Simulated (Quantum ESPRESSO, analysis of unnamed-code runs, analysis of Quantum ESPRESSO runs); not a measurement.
# Al-H pair in Si: local vibrational mode against experiment (Quantum ESPRESSO)

Aim: the local vibrational mode of the Al-H pair in Si, to be set beside the measurement. Set-up: PBE, GBRV 1.5 PBE, 64-site cell, measured lattice, k: the zone centre alone. The model is a cell of 64 host atoms with Al put on another atom's site and H put in between. The frequencies come from force constants among the defect atom and its neighbours, with the masses of the isotopes named. The measured lattice removes the functional's error in the volume.

**The experiment.** Si-H stretch, 1H: 2201 cm⁻¹, by IR absorption (quoted in “Local vibrational modes of impurities in silicon”, 2008, M.D. McCluskey, quoting earlier work (1987)).

Method: Quantum ESPRESSO plane-wave DFT, PBE, GBRV 1.5 PBE potentials; relaxation of all atoms of a defect supercell, in Quantum ESPRESSO 7.5.

## (1) Set-up

The cell holds 65 atoms: 63 Si, 1 Al and 1 H. Cell: a = 10.862 Å, b = 10.862 Å, c = 10.862 Å, α = 90.0°, β = 90.0°, γ = 90.0°. It derives from Si (space group Fd-3m). Nearest the centre at fractional (0.346, 0.346, 0.346): H65 at 0.53 Å, Al8 at 1.01 Å, Si4 at 2.04 Å, Si49 at 2.58 Å, Si42 at 2.58 Å, Si27 at 2.60 Å, Si6 at 3.40 Å, Si5 at 3.42 Å.

The host's primitive cell comes from a first run (Quantum ESPRESSO plane-wave DFT, PBE, GBRV 1.5 PBE potentials; relaxation of all atoms of a defect-free cell): vectors of 3.840, 3.840 and 3.840 Å. That is 20.02 Å³ an atom. The supercell is built on it.

## (2) Relaxation, charge 0

Every later number rests on the structure around the defect, so the atoms are relaxed at the host's lattice first.

pw.in

```
&CONTROL
  calculation = 'relax'
  prefix = 'pwscf'
  outdir = './tmp'
  pseudo_dir = './pseudo'
  tprnfor = .true.
  disk_io = 'low'
  nstep = 70
  forc_conv_thr = 0.00039
  etot_conv_thr = 0.0001
/
&SYSTEM
  ibrav = 0
  nat = 65
  ntyp = 3
  ecutwfc = 45
  ecutrho = 360
  nbnd = 132
  occupations = 'smearing'
  smearing = 'fd'
  degauss = 0.00073499
  nosym = .true.
/
&ELECTRONS
  conv_thr = 6d-08
  electron_maxstep = 100
  mixing_beta = 0.5
/
&IONS
  ion_dynamics = 'bfgs'
/
ATOMIC_SPECIES
Si    28.0850 si_pbe_v1.uspp.F.UPF
Al    26.9815 al_pbe_v1.uspp.F.UPF
H      1.0080 h_pbe_v1.4.uspp.F.UPF
CELL_PARAMETERS angstrom
  10.8619200000    0.0000000000    0.0000000000
   0.0000000000   10.8619200000    0.0000000000
   0.0000000000    0.0000000000   10.8619200000
ATOMIC_POSITIONS crystal
Si     0.0014674581    0.0000436341    0.2488886808
Si    -0.0006804408    0.2517048585    0.0001443106
Si     0.2495042645   -0.0015534855    0.0008551589
Si     0.2377229961    0.2358751817    0.2380069675
Si     0.1241513830    0.1246628357    0.3765989175
Si     0.1257621179    0.3766193042    0.1245671052
Si     0.3735682673    0.1240075114    0.1244037823
Al     0.3992314113    0.4004367241    0.3979248597
Si    -0.0010813996    0.0014565837    0.7503151294
Si    -0.0012410638    0.2486445713    0.5001137594
Si     0.2496628459   -0.0016418973    0.5007621471
Si     0.2514403508    0.2511468296    0.7500232216
Si     0.1244766978    0.1262981183    0.8738035839
Si     0.1246749707    0.3767813978    0.6246663152
Si     0.3744283295    0.1267170527    0.6253395444
Si     0.3737402953    0.3736570610    0.8749948506
Si     0.0007788661    0.4983788374    0.2503944201
Si    -0.0009218105    0.7513106581    0.0009070879
Si     0.2499304400    0.5011052503    0.0014710373
Si     0.2491405926    0.7512917838    0.2509915045
Si     0.1248156978    0.6233735524    0.3741567512
Si     0.1259851191    0.8737821970    0.1240320827
Si     0.3742448108    0.6235680282    0.1258772192
Si     0.3757623015    0.8757464028    0.3765007154
Si     0.0012091209    0.4988350904    0.7507558968
Si     0.0002887705    0.7491152219    0.5015887564
Si     0.2483128882    0.5005644495    0.5004747822
Si     0.2509586584    0.7510477690    0.7488280265
Si     0.1237353257    0.6250184871    0.8736618577
Si     0.1253853598    0.8767242544    0.6244815291
Si     0.3761654485    0.6247737204    0.6235925573
Si     0.3736592431    0.8743500307    0.8739182059
Si     0.4989073916    0.0001416554    0.2485247006
Si     0.5017747759    0.2504309456    0.0002341452
Si     0.7485645992   -0.0011163408    0.0002894399
Si     0.7508154646    0.2499062062    0.2483517926
Si     0.6249655866    0.1234145353    0.3740643265
Si     0.6245838760    0.3742788819    0.1266423146
Si     0.8734108468    0.1245479406    0.1241872257
Si     0.8765167011    0.3739811615    0.3747720670
Si     0.5006594997    0.0006363943    0.7484029934
Si     0.5009861310    0.2514439467    0.4994229982
Si     0.7498291700    0.0018048410    0.5003220770
Si     0.7484163915    0.2492540218    0.7505710240
Si     0.6250941654    0.1251595733    0.8731680511
Si     0.6233229826    0.3749696028    0.6242403578
Si     0.8765406485    0.1249390784    0.6239934920
Si     0.8749979622    0.3764827007    0.8739082298
Si     0.4994286931    0.5000383872    0.2517500007
Si     0.5005131114    0.7515174422   -0.0009079942
Si     0.7515076024    0.4989825234    0.0002867819
Si     0.7482250612    0.7503872166    0.2496999613
Si     0.6237733945    0.6243899178    0.3762302871
Si     0.6257048781    0.8760543077    0.1263348969
Si     0.8738971353    0.6262715086    0.1257465406
Si     0.8735475617    0.8754671169    0.3739691787
Si     0.5002219287    0.5010568267    0.7485086139
Si     0.5008630555    0.7511154963    0.5011837106
Si     0.7508001376    0.4988808282    0.4987762345
Si     0.7495905015    0.7507029470    0.7516518306
Si     0.6256089083    0.6258840596    0.8735039930
Si     0.6235801685    0.8758860931    0.6257676490
Si     0.8767835217    0.6247905783    0.6254068913
Si     0.8751248315    0.8732037819    0.8746147921
H      0.3173029679    0.3173064173    0.3178210884
K_POINTS gamma
```

Run with:

```bash
$ OMP_NUM_THREADS=1 mpirun -n 4 pw.x -in pw.in > pw.out
```

The program printed:

```text
This program is part of the open-source Quantum ESPRESSO suite
     for quantum simulation of materials; please cite
         "P. Giannozzi et al., J. Phys.:Condens. Matter 21 395502 (2009);
         "P. Giannozzi et al., J. Phys.:Condens. Matter 29 465901 (2017);
         "P. Giannozzi et al., J. Chem. Phys. 152 154105 (2020);
          URL
     in publications or presentations arising from this work. More details at

     gamma-point specific algorithms are used

     Subspace diagonalization in iterative solution of the eigenvalue problem:
     a serial algorithm will be used

     --------------------
     sticks:   dense  smooth     PW     G-vecs:    dense   smooth      PW
     Min        3009    1500    371               249227    87984   10964
     Max        3012    1502    374               249236    87994   10970
     Sum       12041    6005   1489               996923   351963   43867

     Using Slab Decomposition

     bravais-lattice index     =            0
     lattice parameter (alat)  =      20.5261  a.u.
     unit-cell volume          =    8648.0143 (a.u.)^3
     number of atoms/cell      =           65
     number of atomic types    =            3
     number of electrons       =       256.00
     number of Kohn-Sham states=          132
     kinetic-energy cutoff     =      45.0000  Ry
     charge density cutoff     =     360.0000  Ry
     scf convergence threshold =      6.0E-08
     mixing beta               =       0.5000
     number of iterations used =            8  plain     mixing
     energy convergence thresh.=      1.0E-04
     force convergence thresh. =      3.9E-04
     Exchange-correlation=  SLA  PW   PBX  PBC
                           (   1   4   3   4   0   0   0)
     nstep                     =           70

     celldm(1)=  20.526054  celldm(2)=   0.000000  celldm(3)=   0.000000
     celldm(4)=   0.000000  celldm(5)=   0.000000  celldm(6)=   0.000000

     crystal axes: (cart. coord. in units of alat)
               a(1) = (   1.000000   0.000000   0.000000 )
               a(2) = (   0.000000   1.000000   0.000000 )
               a(3) = (   0.000000   0.000000   1.000000 )

     reciprocal axes: (cart. coord. in units 2 pi/alat)
               b(1) = (  1.000000  0.000000  0.000000 )
               b(2) = (  0.000000  1.000000  0.000000 )
               b(3) = (  0.000000  0.000000  1.000000 )

     PseudoPot. # 1 for Si read from file:
     si_pbe_v1.uspp.F.UPF
     Pseudo is Ultrasoft + core correction, Zval =  4.0
     Generated by new atomic code, or converted to UPF format
     Using radial grid of  899 points,  6 beta functions with:
                l(1) =   0
                l(2) =   0
                l(3) =   1
                l(4) =   1
                l(5) =   2
                l(6) =   2
     Q(r) pseudized with  8 coefficients,  rinner =    0.900   0.900   0.900
                                                       0.900   0.900

     PseudoPot. # 2 for Al read from file:
     al_pbe_v1.uspp.F.UPF
     Pseudo is Ultrasoft + core correction, Zval =  3.0
     Generated by new atomic code, or converted to UPF format
     Using radial grid of  893 points,  3 beta functions with:
                l(1) =   0
                l(2) =   1
                l(3) =   2
     Q(r) pseudized with  8 coefficients,  rinner =    0.900   0.900   0.900
                                                       0.900   0.900

     PseudoPot. # 3 for H  read from file:
     h_pbe_v1.4.uspp.F.UPF
     Pseudo is Ultrasoft, Zval =  1.0
     Generated by new atomic code, or converted to UPF format
     Using radial grid of  615 points,  2 beta functions with:
                l(1) =   0
                l(2) =   0
     Q(r) pseudized with  8 coefficients,  rinner =    0.700

     atomic species   valence    mass     pseudopotential
     Si                4.00    28.08500     Si( 1.00)
     Al                3.00    26.98150     Al( 1.00)
     H                 1.00     1.00800     H ( 1.00)

     No symmetry found

   Cartesian axes

     site n.     atom                  positions (alat units)
         1        Si     tau(   1) = (   0.0014675   0.0000436   0.2488887  )
         2        Si     tau(   2) = (  -0.0006804   0.2517049   0.0001443  )
         3        Si     tau(   3) = (   0.2495043  -0.0015535   0.0008552  )
         4        Si     tau(   4) = (   0.2377230   0.2358752   0.2380070  )
         5        Si     tau(   5) = (   0.1241514   0.1246628   0.3765989  )
         6        Si     tau(   6) = (   0.1257621   0.3766193   0.1245671  )
         7        Si     tau(   7) = (   0.3735683   0.1240075   0.1244038  )
         8        Al     tau(   8) = (   0.3992314   0.4004367   0.3979249  )
         9        Si     tau(   9) = (  -0.0010814   0.0014566   0.7503151  )
        10        Si     tau(  10) = (  -0.0012411   0.2486446   0.5001138  )
        11        Si     tau(  11) = (   0.2496628  -0.0016419   0.5007621  )
        12        Si     tau(  12) = (   0.2514404   0.2511468   0.7500232  )
        13        Si     tau(  13) = (   0.1244767   0.1262981   0.8738036  )
        14        Si     tau(  14) = (   0.1246750   0.3767814   0.6246663  )
        15        Si     tau(  15) = (   0.3744283   0.1267171   0.6253395  )
        16        Si     tau(  16) = (   0.3737403   0.3736571   0.8749949  )
        17        Si     tau(  17) = (   0.0007789   0.4983788   0.2503944  )
[...]
57        Si     tau(  57) = (   0.5002219   0.5010568   0.7485086  )
        58        Si     tau(  58) = (   0.5008631   0.7511155   0.5011837  )
        59        Si     tau(  59) = (   0.7508001   0.4988808   0.4987762  )
        60        Si     tau(  60) = (   0.7495905   0.7507029   0.7516518  )
        61        Si     tau(  61) = (   0.6256089   0.6258841   0.8735040  )
        62        Si     tau(  62) = (   0.6235802   0.8758861   0.6257676  )
        63        Si     tau(  63) = (   0.8767835   0.6247906   0.6254069  )
        64        Si     tau(  64) = (   0.8751248   0.8732038   0.8746148  )
        65        H      tau(  65) = (   0.3173030   0.3173064   0.3178211  )

     number of k points=     1  Fermi-Dirac smearing, width (Ry)=  0.0007
                       cart. coord. in units 2pi/alat
        k(    1) = (   0.0000000   0.0000000   0.0000000), wk =   2.0000000

     Dense  grid:   498462 G-vectors     FFT dimensions: ( 125, 125, 125)

     Smooth grid:   175982 G-vectors     FFT dimensions: (  90,  90,  90)

     Initial potential from superposition of free atoms

     starting charge     255.9552, renormalised to     256.0000
[...]
atom    6 type  1   force =    -0.00020129   -0.00003568   -0.00013476
     atom    7 type  1   force =    -0.00016734   -0.00017896   -0.00021586
     atom    8 type  2   force =    -0.00007260   -0.00019908   -0.00006766
     atom    9 type  1   force =     0.00010261    0.00013066    0.00011777
     atom   10 type  1   force =    -0.00013456    0.00002694   -0.00003880
     atom   11 type  1   force =     0.00010508   -0.00004183    0.00003867
     atom   12 type  1   force =    -0.00002421   -0.00006966    0.00019694
     atom   13 type  1   force =    -0.00020610   -0.00022613    0.00028679
     atom   14 type  1   force =    -0.00003903    0.00009349   -0.00010529
     atom   15 type  1   force =    -0.00000506   -0.00007637   -0.00000258
     atom   16 type  1   force =     0.00003570    0.00007529   -0.00013792
[...]
Total force =     0.001631     Total SCF correction =     0.000038
     Energy error            =      5.9E-06 Ry
     Gradient error          =      4.3E-04 Ry/Bohr

     number of scf cycles    =  18
     number of bfgs steps    =  17

     energy             old  =    -611.8642169376 Ry
     energy             new  =    -611.8642228461 Ry

     CASE: energy            _new < energy            _old

     new trust radius        =       0.0017194188 bohr
     new conv_thr            =       0.0000000006 Ry

ATOMIC_POSITIONS (crystal)
Si              -0.0020470167       -0.0018117489        0.2492513362
Si              -0.0019178482        0.2495906530       -0.0019614562
Si               0.2491600597       -0.0018070754       -0.0020553715
Si               0.2312267508        0.2314303236        0.2313681421
Si               0.1202724561        0.1204624551        0.3770760251
Si               0.1204488430        0.3773304204        0.1204990171
Si               0.3769156617        0.1205013693        0.1203137149
Al               0.4006270563        0.4012492475        0.4006898762
Si              -0.0001990486        0.0000675864        0.7494071086
Si              -0.0006740234        0.2509346192        0.5004226425
Si               0.2508049932       -0.0004821079        0.5003452652
Si               0.2502656975        0.2503973334        0.7498478490
Si               0.1248870004        0.1251747726        0.8740886610
Si               0.1234642559        0.3753765391        0.6268254606
Si               0.3752866798        0.1237782198        0.6266217442
Si               0.3752048135        0.3753312781        0.8744857310
[...]
NEW-OLD atomic charge density approx. for the potential

     negative rho (up, down):  1.957E-05 0.000E+00

     Self-consistent Calculation

     iteration #  1     ecut=    45.00 Ry     beta= 0.50
     Davidson diagonalization with overlap
     ethr =  1.00E-06,  avg # of iterations =  2.0

     Threshold (ethr) on eigenvalues was too large:
     Diagonalizing with lowered threshold

     Davidson diagonalization with overlap
     ethr =  2.66E-10,  avg # of iterations =  9.0

     negative rho (up, down):  1.986E-05 0.000E+00

     total energy              =    -611.86422672 Ry
     estimated scf accuracy    <       0.00000144 Ry

     iteration #  2     ecut=    45.00 Ry     beta= 0.50
     Davidson diagonalization with overlap
     ethr =  5.63E-10,  avg # of iterations =  2.0

     negative rho (up, down):  1.999E-05 0.000E+00

     total energy              =    -611.86422686 Ry
     estimated scf accuracy    <       0.00000033 Ry

     iteration #  3     ecut=    45.00 Ry     beta= 0.50
     Davidson diagonalization with overlap
     ethr =  1.30E-10,  avg # of iterations =  2.0

     negative rho (up, down):  2.009E-05 0.000E+00

     total energy              =    -611.86422691 Ry
     estimated scf accuracy    <       0.00000011 Ry

     iteration #  4     ecut=    45.00 Ry     beta= 0.50
     Davidson diagonalization with overlap
     ethr =  4.18E-11,  avg # of iterations =  2.0

     negative rho (up, down):  2.012E-05 0.000E+00

     total energy              =    -611.86422692 Ry
     estimated scf accuracy    <       0.00000002 Ry

     iteration #  5     ecut=    45.00 Ry     beta= 0.50
     Davidson diagonalization with overlap
     ethr =  6.87E-12,  avg # of iterations =  3.0

     negative rho (up, down):  2.014E-05 0.000E+00

     total energy              =    -611.86422693 Ry
     estimated scf accuracy    <          7.2E-09 Ry

     iteration #  6     ecut=    45.00 Ry     beta= 0.50
     Davidson diagonalization with overlap
     ethr =  2.80E-12,  avg # of iterations =  3.0

     negative rho (up, down):  2.015E-05 0.000E+00

     End of self-consistent calculation

          k = 0.0000 0.0000 0.0000 ( 21934 PWs)   bands (ev):

[...]
2.3396   2.3864   2.3865   2.3999   2.4002   2.4065   2.4190   2.4191
     2.4343   2.4347   2.4436   2.4536   2.4656   2.4657   2.4841   2.6298
     2.6507   2.6512   2.7006   2.7008   2.8246   2.8252   2.9603   3.3168
     3.3557   3.3558   3.3765   3.4393   3.4394   4.2257   4.2561   4.2563
     4.3108   4.3142   4.3144   4.3192   4.3278   4.3344   4.3345   4.4520
     4.4523   4.7855   4.8239   4.8243   4.8563   4.8766   4.8854   4.8855
     4.8956   4.9169   4.9169   4.9393   4.9395   4.9755   4.9891   4.9892
     5.0263   5.0263   5.0446   5.4156   5.4163   6.1858   6.2818   6.2822
     6.8332   6.8537   6.9381   6.9382

     the Fermi energy is     6.5346 ev

!    total energy              =    -611.86422693 Ry
     estimated scf accuracy    <          2.6E-10 Ry
     smearing contrib. (-TS)   =      -0.00000000 Ry
     internal energy E=F+TS    =    -611.86422693 Ry

     The total energy is F=E-TS. E is the sum of the following terms:
     one-electron contribution =     161.92217832 Ry
     hartree contribution      =      37.36908878 Ry
     xc contribution           =    -277.25449239 Ry
     ewald contribution        =    -533.90100163 Ry

     convergence has been achieved in   6 iterations

     negative rho (up, down):  2.015E-05 0.000E+00

     Forces acting on atoms (cartesian axes, Ry/au):

[...]
atom   58 type  1   force =     0.00012956    0.00015129    0.00002580
     atom   59 type  1   force =     0.00008202    0.00019278    0.00002263
     atom   60 type  1   force =     0.00002220    0.00000463    0.00011237
     atom   61 type  1   force =     0.00011011    0.00022120    0.00002482
     atom   62 type  1   force =     0.00007021   -0.00001027    0.00019079
     atom   63 type  1   force =     0.00003192    0.00023522    0.00002955
     atom   64 type  1   force =    -0.00004262   -0.00004841   -0.00009025
     atom   65 type  3   force =     0.00023169   -0.00005402    0.00021989

     Total force =     0.001345     Total SCF correction =     0.000023
     Energy error            =      4.1E-06 Ry
     Gradient error          =      2.4E-04 Ry/Bohr

     bfgs converged in  19 scf cycles and  18 bfgs steps
     (criteria: energy <  1.0E-04 Ry, force <  3.9E-04 Ry/Bohr)

     End of BFGS Geometry Optimization

     Final energy             =    -611.8642269267 Ry

     File ./tmp/pwscf.bfgs deleted, as requested
Begin final coordinates

ATOMIC_POSITIONS (crystal)
[...]
Si               0.4999271597        0.7493955541        0.5000205274
Si               0.7492890201        0.5000933145        0.4999908745
Si               0.7499996853        0.7501412050        0.7499696982
Si               0.6246832761        0.6249723089        0.8745527680
Si               0.6247551489        0.8747750031        0.6247949838
Si               0.8746400433        0.6249794654        0.6247278873
Si               0.8750620294        0.8751885377        0.8750767980
H                0.3111885436        0.3096446933        0.3112053906
End final coordinates

=------------------------------------------------------------------------------=
   JOB DONE.
=------------------------------------------------------------------------------=
```

It took 12 min on 4 MPI ranks of Arm Neoverse V2, shared host; peak memory 3.5 GiB.

Step by step:

| step | energy less that of the first step (eV) |
| --- | --- |
| 0 | 0.0000 |
| 1 | -0.4287 |
| 2 | -0.6872 |
| 3 | -0.7643 |
| 4 | -0.7951 |
| 5 | -0.8149 |
| 6 | -0.8216 |
| 7 | -0.8252 |
| 8 | -0.8274 |
| 9 | -0.8288 |
| 10 | -0.8297 |
| 11 | -0.8302 |
| 12 | -0.8305 |
| 13 | -0.8307 |
| 14 | -0.8308 |
| 15 | -0.8309 |
| 16 | -0.8310 |
| 17 | -0.8311 |
| 18 | -0.8312 |

The atoms that moved most (Å):

| atom | dx | dy | dz | length |
| --- | --- | --- | --- | --- |
| Si49 | 0.089 | 0.086 | -0.098 | 0.158 |
| Si42 | 0.072 | -0.089 | 0.089 | 0.145 |
| H65 | -0.066 | -0.083 | -0.072 | 0.128 |
| Si27 | -0.062 | 0.080 | 0.078 | 0.128 |
| Si4 | -0.071 | -0.048 | -0.072 | 0.112 |
| Si6 | -0.058 | 0.008 | -0.044 | 0.073 |
| Si46 | 0.054 | -0.014 | 0.044 | 0.071 |
| Si53 | 0.048 | 0.043 | -0.029 | 0.071 |

Neighbours of the ideal centre at the end:

| atom | distance (Å) |
| --- | --- |
| H65 | 0.659 |
| Al8 | 1.037 |
| Si4 | 2.152 |
| Si42 | 2.724 |
| Si49 | 2.730 |
| Si27 | 2.730 |
| Si6 | 3.477 |
| Si7 | 3.478 |
| Si5 | 3.478 |

Neighbours of the added atoms: H65: Si4 1.49, Al8 1.70, Si7 3.00 Å.

[end of part 1 of 2]

[Logs are printed without paths, hosts, clocks, repeated set-up lines and the standing remarks that a program may print on its own settings, such as how far it seeks lower states.]

[Hosts, paths, dates, database ids (printed as entryN), source tags and the programs' standing remarks are cut or masked in the printed files.]

[For some hosts the program warned that the k-mesh of the response run may be too coarse for force constants and the static dielectric constant; such warnings are not shown here.]
